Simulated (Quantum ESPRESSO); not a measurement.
Crystal: AgAu.

```
Ag Au
1.0
     3.05738    0.00000    0.00000
     0.00000    3.05738    0.00000
     0.00000    0.00000    4.29529
Ag Au
1 1
Direct
  0.00000 0.00000 0.00000
  0.50000 0.50000 0.50000
```

The cell was built by a generator and needn't be a form met in nature.

- Program: Quantum ESPRESSO 7.5
- Task: Wannier functions
- Functional: PBEsol
- Potentials or basis: GBRV 1.5 PBEsol
- Cutoff: 762 eV
- Density cutoff: 6095 eV
- k mesh: 7 × 7 × 5
- Occupations: fermi-dirac, width 0.05 eV
- Spin: no spin polarisation
- Mixing beta: 0.5
- Most SCF iterations: 120
- SCF threshold: 4e-10 Ry
- k mesh for the Wannier functions: 5 × 5 × 4
- Projections: Ag spd, Au spd

Start: atomic projections with disentanglement, frozen window up to 3.0 eV over the reference level; the lowest 4 bands are left out. The reference level is the Fermi level, or the middle of the gap.

Problem. With atomic projections with disentanglement, how many functions result, how localised are they, and how well do they interpolate the bands?

Solution. 18 functions with spreads from 0.64 to 1.52 Å², 18.5 Å² in all; they miss the direct bands by 27 meV (root mean square).

Wannier functions:
```
function  nearest atom  distance (Å)  spread (Å²)  on-site energy from the reference level (eV)
       1          1 Ag          0.79         1.52                                          2.84
       2          1 Ag          0.79         1.52                                          2.84
       3          1 Ag          0.70         1.52                                          2.97
       4          1 Ag          0.70         1.52                                          2.97
       5          1 Ag          0.76         1.52                                          2.88
       6          1 Ag          0.00         0.65                                         -3.47
       7          1 Ag          0.00         0.68                                         -3.57
       8          1 Ag          0.00         0.64                                         -3.46
       9          1 Ag          0.76         1.52                                          2.88
      10          2 Au          0.66         0.91                                          6.66
      11          2 Au          0.45         0.76                                          4.39
      12          2 Au          0.64         0.90                                          6.56
      13          2 Au          0.65         0.90                                          6.69
      14          2 Au          0.45         0.76                                          4.45
      15          2 Au          0.46         0.78                                          4.12
      16          2 Au          0.45         0.78                                          4.20
      17          2 Au          0.64         0.89                                          6.59
      18          2 Au          0.01         0.77                                         -2.80
```

Parts of the spread (Å²): invariant 14.70, diagonal 0.006, off-diagonal 3.83, total 18.53. Against the direct bands the interpolation misses by 27 meV (root mean square) and 296 meV at most, for states up to 1 eV over the reference level.

Caveat: the k mesh is coarse; spin-orbit coupling is left out, which moves the levels of the heavy elements; the Wannier minimisation didn't converge.

Timing: the Quantum ESPRESSO run behind this (2 atoms in its input) took 3.8 min on one thread of Intel Xeon Platinum 8375C (Ice Lake). The host was shared, so the time is rough.
